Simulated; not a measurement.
# Relaxing TaIn2

The calculation used DFT r2SCAN, scalar-relativistic, plane waves, PAW. Cutoff 500 eV, Γ-centred k mesh, Gaussian smearing, no spin polarisation in the final step.

TaIn2 was placed on the cuprite structure type (Pn-3m, No. 224), with Ta in place of O, In in place of Cu, at a guessed volume.

```
CELL_PARAMETERS angstrom
5.27904 0.00000 0.00000
0.00000 5.27904 0.00000
0.00000 0.00000 5.27904
ATOMIC_POSITIONS crystal
Ta 0.00000 0.00000 0.00000
Ta 0.50000 0.50000 0.50000
In 0.25000 0.25000 0.25000
In 0.25000 0.75000 0.75000
In 0.75000 0.75000 0.25000
In 0.75000 0.25000 0.75000
```

Steps on the 4×4×4 mesh (6 atoms). 7 of 7 steps are shown, and the free energy counts from the last. Trial steps that were taken back and renewals of the plane-wave basis can be among the rows.

```
step  ΔF (meV/atom) V (Å³/atom) P (GPa)
   1         1713.1        24.52    48.15
   2          850.0        28.28    27.46
   3          329.2        32.41    14.11
   4           68.2        36.93     5.15
   5            9.4        40.14     1.02
   6            6.4        41.28    -0.12
   7            0.0        41.28    -0.05
```

A final relaxation ran on a 6×6×6 mesh. The relaxed crystal, Pn-3m (No. 224):

Space group Pn-3m:1 (No. 224). a = 6.274 Å, b = 6.274 Å, c = 6.274 Å, α = 90.00°, β = 90.00°, γ = 90.00°
```json
{"atom": "Ta", "site": "2a", "symmetry": "-43m", "x": "0.0000", "y": "0.0000", "z": "0.0000"}
{"atom": "In", "site": "4b", "symmetry": ".-3m", "x": "0.2500", "y": "0.2500", "z": "0.2500"}
```

```json
{
 "Volume per atom": "41.16 Å³",
 "Density": "5.52 g/cm³",
 "Energy over the elements": "1.65 eV/atom",
 "Gap on the 6×6×6 mesh": "0 eV (a metal)"
}
```

Formation energies are uncorrected and refer to the elements' standard structures at the same level.

The final run used a 6×6×6 mesh on its 6-atom cell and 0.10 eV smearing. The k mesh leaves about 4 meV/atom of noise in metals. Spin–orbit coupling is left out.

Symmetry constrained the relaxation, so the result can be a saddle point.

Cost: 3 runs of about 3.2 core-minutes in all, on Arm Neoverse V2 (shared hosts).